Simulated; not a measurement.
Stability checks on a candidate for Ta₃TiSi₈

The cell was found from a structure generator's guess, not taken from experiment.

Theory: DFT PBE, scalar-relativistic, plane waves, PAW. The final run on the 12-atom cell used 420 eV, a Γ-centred 6×6×8 mesh, 0.10 eV smearing and no spin polarisation.

```cif
data_structure
_symmetry_space_group_name_H-M 'P 1'
_symmetry_Int_Tables_number 1
_cell_length_a 6.0357
_cell_length_b 6.0357
_cell_length_c 4.7991
_cell_angle_alpha 90.000
_cell_angle_beta 90.000
_cell_angle_gamma 91.972
_cell_volume 174.72
loop_
_atom_site_label
_atom_site_type_symbol
_atom_site_fract_x
_atom_site_fract_y
_atom_site_fract_z
_atom_site_occupancy
Ti1 Ti 0.00000 0.00000 0.50000 1
Ta1 Ta 0.50000 0.50000 0.00000 1
Ta2 Ta 0.00000 0.50000 0.75231 1
Ta3 Ta 0.50000 0.00000 0.24769 1
Si1 Si 0.34508 0.34508 0.50000 1
Si2 Si 0.84958 0.84958 0.00000 1
Si3 Si 0.65492 0.65492 0.50000 1
Si4 Si 0.15042 0.15042 0.00000 1
Si5 Si 0.84605 0.34205 0.25420 1
Si6 Si 0.34205 0.84605 0.74580 1
Si7 Si 0.15395 0.65795 0.25420 1
Si8 Si 0.65795 0.15395 0.74580 1
```

The zero of energy is the elements' standard structures at the same level; no fitted shifts are applied.

Question: These tests were run: energy against the elements; phonons on a 1×1×2 q mesh; elastic tensor. What do they show?

Answer:

```
                       test                         result
energy against the elements                  −0.48 eV/atom
  phonons on a 1×1×2 q mesh  no imaginary mode on the mesh
             elastic tensor        least eigenvalue 97 GPa
```

It fails none of these tests. Other phases of the system weren't compared here, so this isn't yet thermodynamic stability.

These runs have no spin–orbit coupling, which can matter for Ta. The run for the phonons used a 6×6×8 k mesh and Fermi–Dirac smearing of 0.15 eV. The run for the elastic tensor used a 6×6×8 k mesh and Fermi–Dirac smearing of 0.15 eV.

Wall times, where recorded: PBE single point (2 runs, 12 atoms), 6 to 27 s each; PBE cell relaxation (2 runs, 12 atoms), 49 s to 1.8 min each; PBE phonon run, 24 min; PBE elastic-constant run (12 atoms), 34 min. They ran on 4 threads of Intel Xeon Platinum 8259CL (Skylake/Cascade Lake). Launch command: `dft run input.yaml --threads 4 --pin off --max-ram 8192MiB --backend cpu --events-out ev --progress --plain --runs-dir out`. This isn't a like-for-like benchmark. The hosts were shared, and the program was a development build.
